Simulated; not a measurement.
Two-dimensional Si (flat honeycomb layer)

A guessed layer is relaxed in its plane on PAW files, symmetry kept. The start:

```
Si
1.0
     3.69135    0.00000    0.00000
    -1.84567    3.19680    0.00000
     0.00000    0.00000   22.00000
Si
2
Cartesian
  0.0000 2.1312 11.0000
  1.8457 1.0656 11.0000
```

Level of theory: DFT with PBE, scalar-relativistic, in the program; a Γ-centred 9×9×1 k mesh, Fermi–Dirac smearing of 0.03 eV, no spin polarisation. LAPW: all electrons, basis error target 1 meV/atom; PAW: frozen-core files, cutoff 420 eV.

The relaxation takes a 9×9×1 mesh and no images along the normal. Single points take 16 Å of vacuum and a dipole correction. Whether the layer is stable against distortions or other structures wasn't tested.

Task: What geometry does it relax to?

Result: a = 3.901 Å, flat, shortest distance 2.252 Å. LAPW, relaxing on from there, ends at a = 3.901 Å. The cell:
```xyz
2
Lattice="3.9013 0.0000 0.0000 -1.9507 3.3786 0.0000 0.0000 0.0000 16.0000" Properties=species:S:1:pos:R:3 pbc="T T T"
Si    0.0000    2.2524    8.0000
Si    1.9507    1.1262    8.0000
```

Task: What are its gap and its levels against the vacuum?

Result: LAPW: no gap, work function 4.59 eV. PAW: no gap, work function 4.59 eV.

Task: How does its energy compare with the elements (Si diamond)?

Result: It lies at +0.663 eV/atom by LAPW and +0.663 eV/atom by PAW.

Task: Both vectors of the plane are scaled by 1.1, heights and fractions held. What does LAPW give?

Result: The energy rises by 334.0 meV/atom, the mean stress in the plane is -6.0 N/m (positive in compression), and the sheet is: no gap, work function 4.80 eV. Read as harmonic, ΔE/(A·ε²) = C11 + C12 ≈ 81 N/m with the atoms clamped, a rough figure, since a strain of this size isn't harmonic.

Task: Both vectors of the plane are scaled by 1.06, heights and fractions held. What does LAPW give?

Result: The energy rises by 139.6 meV/atom, the mean stress in the plane is -4.6 N/m (positive in compression), and the sheet is: no gap, work function 4.68 eV. Read as harmonic, ΔE/(A·ε²) = C11 + C12 ≈ 94 N/m with the atoms clamped, a rough figure, since a strain of this size isn't harmonic.

Time and hardware: 8 timed runs behind this (inputs of 2 atoms) took 3.2 to 18 s of wall time each (median 7.2 s), on one thread of Intel Xeon 6975P-C (Granite Rapids). Launch command: `dft run input.yaml --threads 1 --pin off --max-ram 3584MiB --backend cpu --events-out ev --progress --plain --runs-dir out`. The hosts were shared with other jobs. The program was a development build.
